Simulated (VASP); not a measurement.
# AlN: forms and broadenings of the independent-particle spectrum

AlN, F-43m (no. 216), 2 atoms in the cell. PBE, independent-particle dielectric function; PAW potentials Al, N (PBE set).

## Input

INCAR.step1:
```
PREC = Accurate
ENCUT = 460
ISMEAR = 0
SIGMA = 0.02
EDIFF = 1E-8
LASPH = T
KPAR = 4
LWAVE = F
LCHARG = F
LEPSILON = T
```

INCAR.step2, as INCAR.step1 but for:
```
- LWAVE = F
- LEPSILON = T
+ LWAVE = T
+ NBANDS = 36
```

INCAR.step3:
```
PREC = Accurate
ENCUT = 460
ISMEAR = 0
SIGMA = 0.02
EDIFF = 1E-7
LASPH = T
KPAR = 4
LWAVE = F
LCHARG = F
LOPTICS = T
NBANDS = 36
NEDOS = 2000
CSHIFT = 0.1
ALGO = None
NELM = 1
ISTART = 1
```

INCAR.step4, as INCAR.step3 but for:
```
+ LNABLA = T
```

INCAR.step5, as INCAR.step4 but for:
```
- LNABLA = T
+ LPEAD = T
+ IPEAD = 2
```

INCAR.step6, as INCAR.step5 but for:
```
- IPEAD = 2
+ IPEAD = 3
```

INCAR.step7 changes the same tag again: IPEAD = 4.

INCAR.step8, as INCAR.step7 but for:
```
- CSHIFT = 0.1
- LPEAD = T
- IPEAD = 4
+ CSHIFT = 0.2
```

INCAR.step9, as INCAR.step8 but for:
```
- CSHIFT = 0.2
+ CSHIFT = 0.03
```

INCAR.step10 changes the same tag again: CSHIFT = 0.3.

INCAR.step11, as INCAR.step10 but for:
```
- ISMEAR = 0
- CSHIFT = 0.3
+ ISMEAR = -5
+ CSHIFT = 0.1
```

INCAR.step12, as INCAR.step11 but for:
```
- ISMEAR = -5
- SIGMA = 0.02
+ ISMEAR = 0
+ SIGMA = 0.2
```

INCAR.step13, as INCAR.step12 but for:
```
- SIGMA = 0.2
+ SIGMA = 0.02
+ OMEGAMAX = 12
```

INCAR.step14, as INCAR.step13 but for:
```
- OMEGAMAX = 12
+ OMEGAMAX = 60
```

KPOINTS:
```
k-points
0
Gamma
  12 12 12
```

POSCAR:
```
AlN
1.0
    0.0000000000      2.1839935596      2.1839935596
    2.1839935596      0.0000000000      2.1839935596
    2.1839935596      2.1839935596      0.0000000000
Al N
1 1
Direct
    0.0000000000      0.0000000000      0.0000000000
    0.2500000000      0.2500000000      0.2500000000
```

Commands (each step's output is kept before the next begins):
```
cat potpaw_PBE.64/Al/POTCAR potpaw_PBE.64/N/POTCAR > POTCAR
cp INCAR.step1 INCAR
mpirun -np 4 vasp_std > vasp.out
rm WAVECAR CHG
cp INCAR.step2 INCAR
mpirun -np 4 vasp_std > vasp.out
cp INCAR.step3 INCAR
mpirun -np 4 vasp_std > vasp.out
cp INCAR.step4 INCAR
mpirun -np 4 vasp_std > vasp.out
cp INCAR.step5 INCAR
mpirun -np 4 vasp_std > vasp.out
cp INCAR.step6 INCAR
mpirun -np 4 vasp_std > vasp.out
cp INCAR.step7 INCAR
mpirun -np 4 vasp_std > vasp.out
cp INCAR.step8 INCAR
mpirun -np 4 vasp_std > vasp.out
cp INCAR.step9 INCAR
mpirun -np 4 vasp_std > vasp.out
cp INCAR.step10 INCAR
mpirun -np 4 vasp_std > vasp.out
cp INCAR.step11 INCAR
mpirun -np 4 vasp_std > vasp.out
cp INCAR.step12 INCAR
mpirun -np 4 vasp_std > vasp.out
cp INCAR.step13 INCAR
mpirun -np 4 vasp_std > vasp.out
cp INCAR.step14 INCAR
mpirun -np 4 vasp_std > vasp.out
```

## Result

- Direct gap on the mesh (eV): 4.19
- Gap on the mesh (eV): 3.32
- Bands: 36

One ground state, settings moved in the last step alone:

| Settings | ε at zero frequency | Mean energy of the absorption, weighted by Im ε (eV) | Time (s) |
|---|---|---|---|
| longitudinal form, CSHIFT 0.1 | 4.71 | 10.24 | 3 |
| transversal form (LNABLA) | 4.86 | 10.22 | 3 |
| finite differences (LPEAD), order 2 | 4.71 | 10.25 | 4 |
| finite differences (LPEAD), order 3 | 4.71 | 10.24 | 5 |
| finite differences (LPEAD), order 4 | 4.71 | 10.24 | 6 |
| CSHIFT 0.2 | 4.71 | 10.25 | 3 |
| CSHIFT 0.3 | 4.71 | 10.26 | 3 |
| tetrahedron method | 4.67 | 10.31 | 3 |
| SIGMA 0.2 | 4.71 | 10.24 | 3 |
| OMEGAMAX 12, which cuts the spectrum short | 3.87 | – | 3 |
| OMEGAMAX 60 | 4.71 | 10.24 | 2 |

The mean energy covers the spectrum up to 20 eV.

On the same mesh, density-functional perturbation theory with local fields gives ε = 4.57.

VASP 6.6.1 took 86 s on 4 cores (Intel Xeon Platinum 8488C (Sapphire Rapids)), a shared host.
